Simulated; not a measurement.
Be₂Os: from a trial structure to a relaxed crystal

All numbers below come from an electronic-structure code, DFT PBE, scalar-relativistic, plane waves, PAW. Cutoff 420 eV, Γ-centred k mesh, Gaussian smearing, no spin polarisation in the final step.

Be₂Os was placed on the sites of a reported MgGa2 cell (P6_3/mmc, No. 194), with Os in place of Mg, Be in place of Ga, at a guessed volume.

```
CELL_PARAMETERS angstrom
3.49096 0.00000 0.00000
-1.74548 3.02326 0.00000
0.00000 0.00000 5.61223
ATOMIC_POSITIONS crystal
Be 0.33333 0.66667 0.45000
Be 0.66667 0.33333 0.95000
Be 0.33333 0.66667 0.05000
Be 0.66667 0.33333 0.55000
Os 0.00000 0.00000 0.25000
Os 0.00000 0.00000 0.75000
```

Cell and atoms relax at zero pressure; the relaxation can't lower the symmetry of the start. After a coarse first stage the cell is made exact in the group found at 0.06 Å.

Energies over the elements count from the elements' standard structures at the same level, with no empirical corrections.

(1) What does it relax into?

(2) What are its volume, energy, density and gap?

Answers

(1) It ends in P6/mmm (No. 191). Conventional cell: a = 3.591 Å, c = 2.686 Å. Be has 3 Be at 2.07 Å, 6 Os at 2.47 Å and 2 Be at 2.69 Å; Os has 12 Be at 2.47 Å and 2 Os at 2.69 Å.

```xyz
3
Lattice="3.5913 0.0000 0.0000 -1.7957 3.1102 0.0000 0.0000 0.0000 2.6857" Properties=species:S:1:pos:R:3 pbc="T T T"
Be    0.0000    2.0734    0.0000
Be    1.7957    1.0367    0.0000
Os    0.0000    0.0000    1.3428
```

(2) The volume per atom is 10.00 Å³. The density is 11.53 g/cm³, the energy over the elements is -0.17 eV/atom and the gap on the 12×12×18 mesh is 0 eV (a metal).

The final run used a 12×12×18 mesh on its 3-atom cell and 0.10 eV smearing. The k mesh leaves about 4 meV/atom of noise in metals. Spin–orbit coupling is left out. Symmetry constrained the relaxation, so the result can be a saddle point.

Cost: 3 runs of about 0.88 core-minutes in all, on Arm Neoverse V1 (shared hosts).